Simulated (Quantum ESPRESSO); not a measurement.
# CuO (P4/nmm) in Quantum ESPRESSO: single point with PBE

Aim: the single point of CuO with PBE.

Program: Quantum ESPRESSO 7.5. These are calculated values, not measurements. Logs are shortened: lines on timing, memory, paths and dates and some standing lists are left out, and cuts for length are marked.

### Step 1. The crystal as given

The structure is tetragonal, space group P4/nmm (No. 129). The conventional cell has a = 3.175 Å, b = 3.175 Å, c = 4.650 Å, α = 90.00°, β = 90.00°, γ = 90.00°. Cu (site symmetry -4m2) has 4 O at 2.02 Å and 4 Cu at 2.25 Å as nearest neighbours. Around O (site symmetry 4mm) lie 4 Cu at 2.02 Å.

The cell was built by a generator and needn't be a form met in nature.

### Step 2. Single point, PBE

run.py reads:

```python
import numpy as np
from ase.calculators.espresso import Espresso, EspressoProfile
import spglib
from ase import Atoms
from ase.io import read

atoms = read('CuO.cif')
cell, pos, num = spglib.standardize_cell((atoms.cell[:], atoms.get_scaled_positions(), atoms.numbers), to_primitive=True, symprec=1e-4)
atoms = Atoms(numbers=num, cell=cell, scaled_positions=pos, pbc=True)

input_data = {
    'control': {'calculation': 'scf', 'prefix': 'pwscf', 'outdir': './tmp', 'tprnfor': True, 'tstress': True, 'disk_io': 'nowf'},
    'system': {'ecutwfc': 55.0, 'ecutrho': 440.0, 'nbnd': 25, 'occupations': 'smearing', 'smearing': 'fd', 'degauss': 0.00367493},
    'electrons': {'conv_thr': 8e-10, 'electron_maxstep': 120, 'mixing_beta': 0.5},
}
pseudopotentials = {'O': 'O.pbe-n-kjpaw_psl.0.1.UPF', 'Cu': 'Cu.paw.z_11.ld1.psl.v1.0.0-low.upf'}
profile = EspressoProfile(command='pw.x', pseudo_dir='pseudo')
dft = Espresso(profile=profile, input_data=input_data, pseudopotentials=pseudopotentials, kpts=(8, 8, 6), koffset=(0, 0, 0))
atoms.calc = dft

print(f'energy {atoms.get_potential_energy():.8f} eV')
print('forces (eV/A)')
print(np.round(atoms.get_forces(), 6))
print('stress (eV/A^3, Voigt)')
print(np.round(atoms.get_stress(), 8))
print(f'Fermi level {dft.get_fermi_level():.4f} eV')
```

CuO.cif reads:

```cif
data_CuO
_cell_length_a 3.17549550
_cell_length_b 3.17549550
_cell_length_c 4.64953187
_cell_angle_alpha 90.00000000
_cell_angle_beta 90.00000000
_cell_angle_gamma 90.00000000
_space_group_name_H-M_alt 'P4/nmm'
_space_group_name_Hall 'P 4ab 2ab -1ab'
_space_group_IT_number 129
loop_
_space_group_symop_operation_xyz
'x,y,z'
'-y+1/2,x+1/2,z'
'-x,-y,z'
'y+1/2,-x+1/2,z'
'x+1/2,-y+1/2,-z'
'-y,-x,-z'
'-x+1/2,y+1/2,-z'
'y,x,-z'
'-x+1/2,-y+1/2,-z'
'y,-x,-z'
'x+1/2,y+1/2,-z'
'-y,x,-z'
'-x,y,z'
'y+1/2,x+1/2,z'
'x,-y,z'
'-y+1/2,-x+1/2,z'
loop_
_atom_site_label
_atom_site_type_symbol
_atom_site_symmetry_multiplicity
_atom_site_Wyckoff_symbol
_atom_site_fract_x
_atom_site_fract_y
_atom_site_fract_z
_atom_site_occupancy
Cu1 Cu 2 a 0.0000000000 0.0000000000 0.0000000000 1
O1 O 2 c 0.5000000000 0.0000000000 0.2670000000 1
```

Potentials or basis: SSSP 1.3 efficiency PBE.

Run with:

```console
$ OMP_NUM_THREADS=1 python run.py
```

Standard output:

```text
energy -6927.23962591 eV
forces (eV/A)
[[ 0.       0.       0.     ]
 [ 0.       0.       0.     ]
 [ 0.       0.      -0.88394]
 [ 0.       0.       0.88394]]
stress (eV/A^3, Voigt)
[-0.18368845 -0.18368845  0.05325957 -0.         -0.         -0.        ]
Fermi level 6.6770 eV
```

espresso.pwi:

```text
&CONTROL
   calculation      = 'scf'
   tstress          = .true.
   tprnfor          = .true.
   outdir           = './tmp'
   prefix           = 'pwscf'
   disk_io          = 'nowf'
   pseudo_dir       = 'pseudo'
/
&SYSTEM
   nbnd             = 25
   ecutwfc          = 55.0
   ecutrho          = 440.0
   occupations      = 'smearing'
   degauss          = 0.00367493
   smearing         = 'fd'
   ntyp             = 2
   nat              = 4
   ibrav            = 0
/
&ELECTRONS
   electron_maxstep = 120
   conv_thr         = 8e-10
   mixing_beta      = 0.5
/
&IONS
/
&CELL
/
&FCP
/
&RISM
/
ATOMIC_SPECIES
Cu 63.546 Cu.paw.z_11.ld1.psl.v1.0.0-low.upf
O 15.999 O.pbe-n-kjpaw_psl.0.1.UPF

K_POINTS automatic
8 8 6  0 0 0

CELL_PARAMETERS angstrom
3.17549550000000 0.00000000000000 0.00000000000000
0.00000000000000 3.17549550000000 0.00000000000000
0.00000000000000 0.00000000000000 4.64953187000000

ATOMIC_POSITIONS angstrom
Cu 0.0000000000 0.0000000000 0.0000000000  
Cu 1.5877477500 1.5877477500 0.0000000000  
O 1.5877477500 0.0000000000 1.2414250093  
O 0.0000000000 1.5877477500 3.4081068607
```

espresso.pwo:

```text
This program is part of the open-source Quantum ESPRESSO suite
     for quantum simulation of materials; please cite
         "P. Giannozzi et al., J. Phys.:Condens. Matter 21 395502 (2009);
         "P. Giannozzi et al., J. Phys.:Condens. Matter 29 465901 (2017);
         "P. Giannozzi et al., J. Chem. Phys. 152 154105 (2020);
     in publications or presentations arising from this work. More details at

Warning: card &CELL ignored
Warning: card &FCP ignored
Warning: card &RISM ignored

     file Cu.paw.z_11.ld1.psl.v1.0.0-low.upf: wavefunction(s)  4S 3D renormalized
     file O.pbe-n-kjpaw_psl.0.1.UPF: wavefunction(s)  2P renormalized
     Message from routine setup:
     using ibrav=0 with symmetry is DISCOURAGED, use correct ibrav instead

     G-vector sticks info
     --------------------
     sticks:   dense  smooth     PW     G-vecs:    dense   smooth      PW
     Sum        1265     633    193                49339    17385    2983

     Using Slab Decomposition

     bravais-lattice index     =            0
     lattice parameter (alat)  =       6.0008  a.u.
     unit-cell volume          =     316.3944 (a.u.)^3
     number of atoms/cell      =            4
     number of atomic types    =            2
     number of electrons       =        34.00
     number of Kohn-Sham states=           25
     kinetic-energy cutoff     =      55.0000  Ry
     charge density cutoff     =     440.0000  Ry
     scf convergence threshold =      8.0E-10
     mixing beta               =       0.5000
     number of iterations used =            8  plain     mixing
     Exchange-correlation= SLA  PW   PBX  PBC
                           (   1   4   3   4   0   0   0)

     celldm(1)=   6.000817  celldm(2)=   0.000000  celldm(3)=   0.000000
     celldm(4)=   0.000000  celldm(5)=   0.000000  celldm(6)=   0.000000

     crystal axes: (cart. coord. in units of alat)
               a(1) = (   1.000000   0.000000   0.000000 )
               a(2) = (   0.000000   1.000000   0.000000 )
               a(3) = (   0.000000   0.000000   1.464191 )
[... 49 lines left out ...]
        k(    2) = (   0.0000000   0.0000000   0.1138285), wk =   0.0104167
        k(    3) = (   0.0000000   0.0000000   0.2276570), wk =   0.0104167
        k(    4) = (   0.0000000   0.0000000  -0.3414855), wk =   0.0052083
        k(    5) = (   0.0000000   0.1250000   0.0000000), wk =   0.0208333
        k(    6) = (   0.0000000   0.1250000   0.1138285), wk =   0.0416667
[... 52 lines left out ...]
        k(   59) = (  -0.5000000  -0.5000000   0.2276570), wk =   0.0104167
        k(   60) = (  -0.5000000  -0.5000000  -0.3414855), wk =   0.0052083

     Dense  grid:    49339 G-vectors     FFT dimensions: (  48,  48,  60)

     Smooth grid:    17385 G-vectors     FFT dimensions: (  30,  30,  45)

     Initial potential from superposition of free atoms

     starting charge      33.9995, renormalised to      34.0000
     Starting wfcs are   26 randomized atomic wfcs

     Self-consistent Calculation

     iteration #  1     ecut=    55.00 Ry     beta= 0.50
     Davidson diagonalization with overlap
     ethr =  1.00E-02,  avg # of iterations =  5.2

     total energy              =    -508.24457170 Ry
     estimated scf accuracy    <       1.56188344 Ry
[... 57 lines left out ...]
     iteration # 10     ecut=    55.00 Ry     beta= 0.50
     Davidson diagonalization with overlap
     ethr =  3.89E-10,  avg # of iterations =  1.4

     End of self-consistent calculation

          k = 0.0000 0.0000 0.0000 (  2165 PWs)   bands (ev):

   -11.8734 -11.0646   0.2436   1.2493   1.7533   1.7533   2.1691   3.0507
     3.0507   4.8269   4.8417   5.4206   5.6047   5.6047   6.1946   6.3476
     7.1090   7.1090   7.8028  13.1562  17.6036  17.6036  18.7896  18.9318
    21.6637
[... 402 lines left out ...]
   -11.0190 -11.0190   0.8389   0.8389   2.6157   2.6157   2.9013   2.9013
     3.3851   3.3851   3.9882   3.9882   4.9604   4.9604   5.0335   5.0335
     6.3655   6.3655  12.9199  12.9199  15.9247  15.9247  20.1719  20.1719
    21.0558

          k =-0.5000-0.5000-0.3415 (  2152 PWs)   bands (ev):

   -11.0186 -11.0186   0.9053   0.9053   2.5254   2.5254   2.9505   2.9505
     3.4125   3.4125   3.8931   3.8931   4.9073   4.9073   5.0335   5.0335
     6.3898   6.3898  13.1690  13.1690  15.9241  15.9241  20.0565  20.0567
    20.5967

     the Fermi energy is     6.6770 ev

!    total energy              =    -509.14276614 Ry
     total all-electron energy =     -6920.596083 Ry
     estimated scf accuracy    <          5.4E-10 Ry
     smearing contrib. (-TS)   =      -0.00421866 Ry
     internal energy E=F+TS    =    -509.13854748 Ry

     The total energy is F=E-TS. E is the sum of the following terms:
     one-electron contribution =    -153.06418594 Ry
     hartree contribution      =     113.73115420 Ry
     xc contribution           =    -103.96971331 Ry
     ewald contribution        =    -167.04929138 Ry
     one-center paw contrib.   =    -198.78651105 Ry

     convergence has been achieved in  10 iterations

     Forces acting on atoms (cartesian axes, Ry/au):

     atom    1 type  1   force =     0.00000000    0.00000000    0.00000000
     atom    2 type  1   force =     0.00000000    0.00000000    0.00000000
     atom    3 type  2   force =     0.00000000    0.00000000   -0.03437981
     atom    4 type  2   force =     0.00000000    0.00000000    0.03437981

     Total force =     0.048620     Total SCF correction =     0.000034

     Computing stress (Cartesian axis) and pressure

          total   stress  (Ry/bohr**3)                   (kbar)     P=      167.76
   0.00200062   0.00000000   0.00000000          294.30        0.00        0.00
   0.00000000   0.00200062   0.00000000            0.00      294.30        0.00
   0.00000000   0.00000000  -0.00058007            0.00        0.00      -85.33

=------------------------------------------------------------------------------=
   JOB DONE.
=------------------------------------------------------------------------------=
```

Wall time 51 s (1 thread of Arm Neoverse V2, shared host); peak memory 0.27 GiB.

Results:

- Free energy: -6927.2402 eV
- Pressure: 16.8 GPa
- Largest force: 0.884 eV/Å
- Band gap on the k mesh: none (metal or under the smearing width)

Forces on the atoms (eV/Å):
```
Cu   0.000  0.000  0.000
Cu   0.000  0.000  0.000
O    0.000  0.000 -0.884
O    0.000  0.000  0.884
```

Stress tensor (GPa, compression positive):
```
29.43  0.00  0.00
 0.00 29.43  0.00
 0.00  0.00 -8.53
```

Caveat: so large a pressure means that the cell lies far from this level's equilibrium, or that cutoff or potentials fall short; the run has no spin polarisation; semilocal functionals often make such compounds metallic where correlation or magnetic order opens a gap, which also shifts bond lengths.

### Step 3. For comparison

An earlier run on the cell as given: functional PBE; potentials or basis SSSP 1.3 efficiency PBE; cutoff 748 eV; density cutoff 5987 eV; k mesh 8 × 8 × 6; occupations fermi-dirac, width 0.05 eV; no spin polarisation.

- Pressure: 16.8 GPa
- Largest force: 0.884 eV/Å
- Band gap on the k mesh: none (metal or under the smearing width)
